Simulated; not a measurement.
The cell below belongs to a search over invented structures; it isn't taken from experiment.

Input and command of a plane-wave DFT calculation:

```yaml
crystal:
  lattice:
    - [0.0, 3.76231601, 3.76231601]
    - [3.76231601, 0.0, 3.76231601]
    - [3.76231601, 3.76231601, 0.0]
  atoms:
    - { symbol: Tm, position: [0.25, 0.25, 0.25] }
    - { symbol: Tm, position: [0.0, 0.0, 0.0] }
    - { symbol: Ir, position: [0.625, 0.625, 0.625] }
    - { symbol: Ir, position: [0.125, 0.625, 0.625] }
    - { symbol: Ir, position: [0.625, 0.125, 0.625] }
    - { symbol: Ir, position: [0.625, 0.625, 0.125] }
basis:
  ecutwfc: 690
kpoints:
  mp_grid: { grid: [10, 10, 10] }
hamiltonian:
  xc: pbe
  pseudopotentials:
    kind: paw
    paw: { Tm: "pseudopotentials/pbe/nc/lanthanide_3plus/Tm.nc.paw" }
scf:
  occupations: { method: gaussian, width: 0.1 }
output:
  forces: true
  stress: true
  eigenvalues: true
relax:
  adjacent_minimum: "off"
  f_tol: 0.01
  max_steps: 80
  cell: { stress_tol: 0.05 }
```

```bash
dft run input.yaml --threads 1 --pin off --max-ram 2560MiB --backend cpu --events-out ev --progress --plain --runs-dir out
```

Processor: Intel(R) Xeon(R) Processor @ 2.70GHz, 1 thread, on a host shared with other jobs.

**Question.** How long does it run, and how much memory does it take?

**Answer.** About 67 s, peak memory 0.71 GiB. It solves 54 bands at 47 k points (after reduction by symmetry) with about 4381 plane waves (on the last cell), in 17 SCF iterations over 2 ionic steps.

With its 4f electrons in the core of a norm-conserving potential, the lanthanide is trivalent by construction, without f bands, f moments or other valences.
